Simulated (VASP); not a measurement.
A run of VASP 6.6.1 is set up as follows.

POSCAR

```
LaN
1.0
    0.0000000000      2.8068824755      2.5471147378
    2.8068824755      0.0000000000      2.5471147378
    2.8068824755      2.8068824755      0.0000000000
La N
1 1
Direct
    0.0000000000      0.0000000000      0.0000000000
    0.5000000000      0.5000000000      0.5000000000
```

The input INCAR.step1:

```
PREC     = Accurate       # precision mode
ENCUT    = 520            # plane-wave cutoff, eV
EDIFF    = 1E-5           # SCF threshold, eV
ISMEAR   = -1             # smearing method
SIGMA    = 0.02           # smearing width, eV
LREAL    = False          # projectors in reciprocal space
LASPH    = True           # aspherical terms in the spheres
NELM     = 100            # most SCF steps
ALGO     = Normal         # electronic algorithm
ISIF     = 2              # what is computed and relaxed
LWAVE    = True           # write WAVECAR
LCHARG   = False          # write CHGCAR
GGA      = PE             # functional
NBANDS   = 15             # bands
```

File INCAR.step2:

```
PREC     = Accurate       # precision mode
ENCUT    = 520            # plane-wave cutoff, eV
EDIFF    = 1E-6           # SCF threshold, eV
ISMEAR   = -1             # smearing method
SIGMA    = 0.02           # smearing width, eV
LREAL    = False          # projectors in reciprocal space
LASPH    = True           # aspherical terms in the spheres
NELM     = 100            # most SCF steps
ALGO     = Normal         # electronic algorithm
ISIF     = 2              # what is computed and relaxed
LWAVE    = False          # write WAVECAR
LCHARG   = False          # write CHGCAR
GGA      = PE             # functional
LHFCALC  = True           # exact exchange
HFSCREEN = 0.2079         # screening, 1/A
PRECFOCK = Normal       
ISTART   = 1            
NBANDS   = 15             # bands
```

The input KPOINTS:

```
Automatic mesh
0
Gamma
  6 6 6
```

Potentials or basis: VASP PAW PBE potentials, release 64 (La, N).

Run with:

```bash
$ cat potpaw_PBE.64/La/POTCAR potpaw_PBE.64/N/POTCAR > POTCAR
$ cp INCAR.step1 INCAR
$ mpirun -np 1 vasp_std > vasp.out
$ cp INCAR.step2 INCAR
$ mpirun -np 1 vasp_std > vasp.out
```

(1) Estimate the pressure.

(2) Predict the band gap on the k mesh.

Answers

(1) -7.5 GPa.

(2) 0.46 eV, direct.

Caveat: the PAW data sets were made with another functional, which shifts forces and pressure a little; spin-orbit coupling is left out, which moves the levels of the heavy elements.

The HSE06 single point behind this (2 atoms in its input) took 47 min of wall time on one MPI rank of AMD EPYC 9R45 (Zen 5). The host was shared, so the time is rough.
